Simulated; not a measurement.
All numbers below come from DFT PBE, scalar-relativistic, plane waves, PAW. Settings: cutoff 420 eV, Γ-centred meshes spaced at most about 0.3 Å⁻¹, and about 0.25 Å⁻¹ or finer for metals (2π included), Gaussian smearing. No spin polarisation in the final relaxations.

Each of these unrelaxed guesses is relaxed in cell and atoms within its symmetry. A guess keeps its type if space group and coordination stay and the shape of the cell changes little (axis ratios within about 15 %, angles within 6°); the volume may change.

1. Cd2Hg3Se5

Space group I-4m2 (No. 119). a = 4.245 Å, b = 4.245 Å, c = 30.014 Å, α = 90.00°, β = 90.00°, γ = 90.00°
```
atom  site  symmetry       x       y       z
  Cd    4e      2mm. 0.5000  0.5000  0.2000
  Hg    4e      2mm. 0.5000  0.5000  0.4000
  Hg    2b      -4m2  0.5000  0.5000  0.0000
  Se    4f      2mm. 0.0000  0.5000  0.0500
  Se    4f      2mm. 0.5000  0.0000  0.1500
  Se    2c      -4m2  0.0000  0.5000  0.2500
```

2. Si

Space group Immm (No. 71). a = 3.961 Å, b = 4.501 Å, c = 5.341 Å, α = 90.00°, β = 90.00°, γ = 90.00°
| atom | site | symmetry | x | y | z |
| --- | --- | --- | --- | --- | --- |
| Si | 4j | mm2 | 0.5000 | 0.0000 | 0.7622 |

Question: Which guesses survive the relaxation?

Answer: Guess 1 keeps its type.

```
guess  kept  start group  end group  V start (Å³/atom)  V end  b/a and c/a, end over start  nearest neighbours start  nearest neighbours end
    1   yes        I-4m2      I-4m2               27.0   30.3                   1.00, 1.00          Cd 4, Hg 4, Se 4        Cd 4, Hg 4, Se 4
    2    no         Immm     P6/mmm               23.8   15.1                            -                      Si 2                    Si 8
```

Neighbours count within 15 % of an atom's shortest distance; end groups are read at 0.02 Å (0.05 Å in metals).

Spin–orbit coupling, which can matter for Hg, is left out. Cells relaxed within their symmetry can be saddle points.

Cost: of two of the runs behind this (PBE cell relaxation), the shorter needed 5.6 min of wall time and the longer 26 min, on 1 to 4 threads of AMD EPYC (Zen 3) or Intel Xeon at 2.5 GHz (Skylake/Cascade Lake). Launch command of the longer: `dft run input.yaml --threads 4 --pin off --max-ram 8192MiB --backend cpu --events-out ev --progress --plain --runs-dir out`. The hosts were shared, and the program was a development build.
